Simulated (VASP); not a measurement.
# CaO in VASP: work function with PBE

Aim: the work function of CaO with PBE.

All numbers are computed with VASP 6.6.1; they aren't measurements. Logs are shortened: lines on timing, memory, paths and dates and some standing lists are left out, and cuts for length are marked.

## Step 1: The structure

The cell holds a slab with vacuum, 8 atoms: a = 3.380 Å, b = 3.380 Å, c = 21.170 Å, α = 90.00°, β = 90.00°, γ = 90.00°.

The cell was built by a generator and needn't be a form met in nature.

## Step 2: Work function, PBE

File INCAR:

```
SYSTEM = CaO
PREC = Accurate
ENCUT = 520
EDIFF = 1E-6
ISMEAR = 0
SIGMA = 0.03
LREAL = .FALSE.
LASPH = .TRUE.
NELM = 100
ALGO = Fast
ISIF = 2
LWAVE = .FALSE.
LCHARG = .TRUE.
LDIPOL = .TRUE.
IDIPOL = 3
DIPOL = 0.5 0.5 0.500
GGA = PE
LVHAR = .TRUE.
LVACPOTAV = .TRUE.
KPAR = 2
```

File KPOINTS:

```
Automatic mesh
0
G
  8 8 1
  0 0 0
```

File POSCAR:

```
CaO                                     
1.0
    3.3799704000      0.0000000000      0.0000000000
    0.0000000000      3.3799704000      0.0000000000
    0.0000000000      0.0000000000     21.1700000000
  Ca              O             
     4     4
Direct
     0.0000000000000000    1.0000000000000000    0.3288058814701216
     0.5000000000000000    0.5000000000000000    0.4423017990295692
     0.0000000000000000    0.0000000000000000    0.5576982009704305
     0.5000000000000000    0.5000000000000000    0.6711941185298785
     0.5000000000000000    0.5000000000000000    0.3297659138488470
     0.0000000000000000    0.0000000000000000    0.4417294342798818
     0.5000000000000000    0.5000000000000000    0.5582705657201184
     0.0000000000000000    0.0000000000000000    0.6702340861511530
```

Potentials or basis: VASP PAW PBE potentials, release 64 (Ca_sv, O).

The run is started by

```console
$ cat potpaw_PBE.64/Ca_sv/POTCAR potpaw_PBE.64/O/POTCAR > POTCAR
$ mpirun -np 2 vasp_std > vasp.out
```

OUTCAR:

```text
SYSTEM = CaO
   PREC = Accurate
   ENCUT = 520
   EDIFF = 1E-6
   ISMEAR = 0
   LREAL = .FALSE.
   LASPH = .TRUE.
   NELM = 100
   ISIF = 2
   GGA = PE

 ion  position               nearest neighbor table
   1  0.000  0.000  0.329-   5 2.39   5 2.39   5 2.39   5 2.39   6 2.39
   2  0.500  0.500  0.442-   5 2.38   6 2.39   6 2.39   6 2.39   6 2.39   7 2.46
   3  0.000  0.000  0.558-   8 2.38   7 2.39   7 2.39   7 2.39   7 2.39   6 2.46
   4  0.500  0.500  0.671-   8 2.39   8 2.39   8 2.39   8 2.39   7 2.39
   5  0.500  0.500  0.330-   2 2.38   1 2.39   1 2.39   1 2.39   1 2.39
   6  0.000  0.000  0.442-   2 2.39   2 2.39   2 2.39   2 2.39   1 2.39   3 2.46
   7  0.500  0.500  0.558-   3 2.39   3 2.39   3 2.39   3 2.39   4 2.39   2 2.46
   8  0.000  0.000  0.670-   3 2.38   4 2.39   4 2.39   4 2.39   4 2.39

  LATTYP: Found a simple tetragonal cell.
 ALAT       =     3.3799704000
 C/A-ratio  =     6.2633684603

  Lattice vectors:

 A1 = (   3.3799704000,   0.0000000000,   0.0000000000)
 A2 = (   0.0000000000,   3.3799704000,   0.0000000000)
 A3 = (   0.0000000000,   0.0000000000,  21.1700000000)

Analysis of symmetry for initial positions (statically):
=====================================================================
 Subroutine PRICEL returns:
 Original cell was already a primitive cell.

 Routine SETGRP: Setting up the symmetry group for a
 simple tetragonal supercell.

 Subroutine GETGRP returns: Found 16 space group operations
 (whereof  8 operations were pure point group operations)
 out of a pool of 16 trial point group operations.

The static configuration has the point symmetry C_4v.
 The point group associated with its full space group is D_4h.

Analysis of symmetry for dynamics (positions and initial velocities):
=====================================================================
 Subroutine PRICEL returns:
 Original cell was already a primitive cell.

 Routine SETGRP: Setting up the symmetry group for a
 simple tetragonal supercell.

 Subroutine GETGRP returns: Found 16 space group operations
 (whereof  8 operations were pure point group operations)
 out of a pool of 16 trial point group operations.

The dynamic configuration has the point symmetry C_4v.
 The point group associated with its full space group is D_4h.

 Subroutine INISYM returns: Found 16 space group operations
 (whereof  8 operations are pure point group operations),
[... 105 lines left out ...]
   ISYM   =      2    0-nonsym 1-usesym 2-fastsym
   POTIM  = 0.5000    time-step for ionic-motion
   TEBEG  =    0.0;   TEEND  =   0.0 temperature during run
   PSTRESS=    0.0 pullay stress
   NELECT =      64.0000    total number of electrons
   NUPDOWN=      -1.0000    fix difference up-down
   EMIN   =  10.00;   EMAX   =-10.00  energy-range for DOS
   EFERMI =   0.00;   METHOD = LEGACY
   ISMEAR =     0;   SIGMA  =   0.03  broadening in eV -4-tet -1-fermi 0-gaus
   EFERMI_NEDOS =   21; number of points for ismear=-14 and -15
   IALGO  =     68    algorithm
   IMIX   =      4    mixing-type and parameters
     AMIX     =   0.40;   BMIX     =  1.00
     AMIX_MAG =   1.60;   BMIX_MAG =  1.00
  volume/ion in A,a.u.               =      30.23       204.01
  Fermi-wavevector in a.u.,A,eV,Ry     =   1.051040  1.986178 15.030155  1.104685
  Thomas-Fermi vector in A             =   2.186067
   LORBIT       =      0    0 simple, 1 ext, 2 COOP (PROOUT), +10 PAW based schemes
   GGA     = PE    functional components
   LHFCALC =     F    Hartree Fock is set to
   AEXX    =    0.0000 exact exchange contribution
   IVDW    =     0    specifies the selected vdW correction
   LEPSILON=     F    determine dielectric tensor
   LRPA    =     F    only Hartree local field effects (RPA)
 non-spin polarized calculation
 RMM-DIIS sequential band-by-band and
 Gauss-broadening in eV      SIGMA  =   0.03
  energy-cutoff  :      520.00
  volume of cell :      241.85
 maximum number of plane-waves:      6560
 NGX is ok and might be reduce to    28
   NGX = 13   NGY = 13   NGZ = 79

 number of electron      63.9999997 magnetization

 dipolmoment           0.000000      0.000000     -0.000000 electrons x Angstroem

 Free energy of the ion-electron system (eV)
  ---------------------------------------------------
  ext. energy  EPLUGINS =         0.00000000
  ---------------------------------------------------
  free energy    TOTEN  =       -50.32836547 eV

  energy without entropy =      -50.32836547  energy(sigma->0) =      -50.32836547

 E-fermi :  -0.7930     XC(G=0):  -5.4594

 val. band max:       -1.0168518788   @ k =   0.0000   0.0000   0.0000
 cond. band min:       1.9420913887   @ k =   0.0000   0.0000   0.0000
 fundamental gap:      2.9589432675
 Fermi energy:        -0.7929564048

 k-point     1 :       0.0000    0.0000    0.0000
  band No.  band energies     occupation
      1     -39.1003      2.00000
      2     -39.0999      2.00000
      3     -38.6951      2.00000
      4     -38.6329      2.00000
      5     -20.4237      2.00000
      6     -20.4016      2.00000
[... 604 lines left out ...]
     37       5.4132      0.00000
     38       5.4137      0.00000

------------------------ aborting loop because EDIFF is reached ----------------------------------------

  FORCE on cell =-STRESS in cart. coord.  units (eV):
  Direction    XX          YY          ZZ          XY          YZ          ZX
  --------------------------------------------------------------------------------------
  -------------------------------------------------------------------------------------
  Total       -0.6020747     -0.6020747     -0.1019845      0.0000000      0.0000000      0.0000000
  in kB       -3.9885430     -3.9885430     -0.6756134      0.0000000      0.0000000      0.0000000
  external PRESSURE =      -2.8842331 kB  Pullay stress =       0.0000000 kB

 VOLUME and BASIS-vectors are now :
 -----------------------------------------------------------------------------
  energy-cutoff  :      520.00
  volume of cell :      241.85
      direct lattice vectors                 reciprocal lattice vectors
     3.379970400  0.000000000  0.000000000     0.295860579  0.000000000  0.000000000
     0.000000000  3.379970400  0.000000000     0.000000000  0.295860579  0.000000000
     0.000000000  0.000000000 21.170000000     0.000000000  0.000000000  0.047236656

 POSITION                                       TOTAL-FORCE (eV/Angst)
 -----------------------------------------------------------------------------------
      0.00000      0.00000      6.96082        -0.000000      0.000000     -0.000136
      1.68999      1.68999      9.36353         0.000000      0.000000      0.003415
      0.00000      0.00000     11.80647         0.000000      0.000000     -0.003415
      1.68999      1.68999     14.20918         0.000000     -0.000000      0.000136
      1.68999      1.68999      6.98114        -0.000000      0.000000     -0.002744
      0.00000      0.00000      9.35141        -0.000000      0.000000      0.002625
      1.68999      1.68999     11.81859        -0.000000      0.000000     -0.002625
      0.00000      0.00000     14.18886        -0.000000     -0.000000      0.002744
 -----------------------------------------------------------------------------------
    total drift:                                0.000000      0.000000      0.000000

  FREE ENERGIE OF THE ION-ELECTRON SYSTEM (eV)
  ---------------------------------------------------
  free  energy   TOTEN  =       -50.3283654692 eV

  energy  without entropy=      -50.3283654692  energy(sigma->0) =      -50.32836547

 vacuum level on the upper side and lower side of the slab         2.972         2.972
```

OSZICAR:

```text
N       E                     dE             d eps       ncg     rms          rms(c)
DAV:   1     0.728582997496E+03    0.72858E+03   -0.32940E+04  1244   0.154E+03
DAV:   2     0.139963355452E+02   -0.71459E+03   -0.69926E+03  1432   0.456E+02
DAV:   3    -0.552554325488E+02   -0.69252E+02   -0.68855E+02  1608   0.129E+02
[... 19 lines left out ...]
RMM:  23    -0.503283577910E+02   -0.19193E-04   -0.63388E-05  1707   0.265E-02    0.268E-03
RMM:  24    -0.503283621947E+02   -0.44037E-05   -0.31835E-05  1584   0.195E-02    0.232E-03
RMM:  25    -0.503283641283E+02   -0.19336E-05   -0.18559E-05  1472   0.148E-02    0.977E-04
RMM:  26    -0.503283650460E+02   -0.91772E-06   -0.10063E-05  1302   0.113E-02    0.862E-04
RMM:  27    -0.503283654692E+02   -0.42313E-06   -0.54180E-06  1206   0.908E-03
   1 F= -.50328365E+02 E0= -.50328365E+02  d E =-.341655E-27
```

Wall time 2 min (2 MPI ranks of Intel Xeon Platinum 8559C (Emerald Rapids), shared host); peak memory 0.41 GiB.

Results:

| Quantity | Value |
| --- | --- |
| Free energy | -50.3284 eV |
| Largest force | 0.003 eV/Å |
| Band gap on the k mesh | 2.96 eV, direct |
| Ionisation potential of the upper face | 3.99 eV |

Forces in eV/Å, atoms in the order of the input:
```
Ca   0.000  0.000  0.000
Ca   0.000  0.000  0.003
Ca   0.000  0.000 -0.003
Ca   0.000  0.000  0.000
O    0.000  0.000 -0.003
O    0.000  0.000  0.003
O    0.000  0.000 -0.003
O    0.000  0.000  0.003
```
